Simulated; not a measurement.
What a trial cell of CrW3 relaxes into

All numbers below come from DFT PBE, scalar-relativistic, plane waves, PAW. Cutoff 420 eV, Γ-centred k mesh, Gaussian smearing, no spin polarisation in the final step.

CrW3 was placed on the ReO3 structure type (Pm-3m, No. 221), with Cr in place of Re, W in place of O, at a guessed volume.

```xyz
4
Lattice="4.2264 0.0000 0.0000 0.0000 4.2264 0.0000 0.0000 0.0000 4.2264" Properties=species:S:1:pos:R:3 pbc="T T T"
Cr    0.0000    0.0000    0.0000
W     2.1132    0.0000    0.0000
W     0.0000    2.1132    0.0000
W     0.0000    0.0000    2.1132
```

Cell and atoms relax at zero pressure; the relaxation can't lower the symmetry of the start. After a coarse first stage the cell is made exact in the group found at 0.06 Å.

Energies over the elements count from the elements' standard structures at the same level, with no empirical corrections.

Problem. What does it relax into?

Solution. It keeps Pm-3m (No. 221). The result has the ReO3 structure. Conventional cell: a = 4.499 Å. Around Cr lie 6 W at 2.25 Å; around W lie 2 Cr at 2.25 Å.

```
Cr W
1.0
     4.49901    0.00000    0.00000
     0.00000    4.49901    0.00000
     0.00000    0.00000    4.49901
Cr W
1 3
Direct
  0.00000 0.00000 0.00000
  0.50000 0.00000 0.00000
  0.00000 0.50000 0.00000
  0.00000 0.00000 0.50000
```

Problem. What are its volume, energy, density and gap?

Solution. The volume per atom is 22.77 Å³, the density is 11.00 g/cm³ and the energy over the elements is 2.47 eV/atom. The gap on the 10×10×10 mesh is 0 eV (a metal).

The final run used a 10×10×10 mesh on its 4-atom cell and 0.10 eV smearing. The k mesh leaves about 4 meV/atom of noise in metals. Spin–orbit coupling is left out. A structure relaxed within its symmetry needn't be a true minimum.

Cost: 3 runs of about 1.2 core-minutes in all, on Arm Neoverse V1 (shared hosts).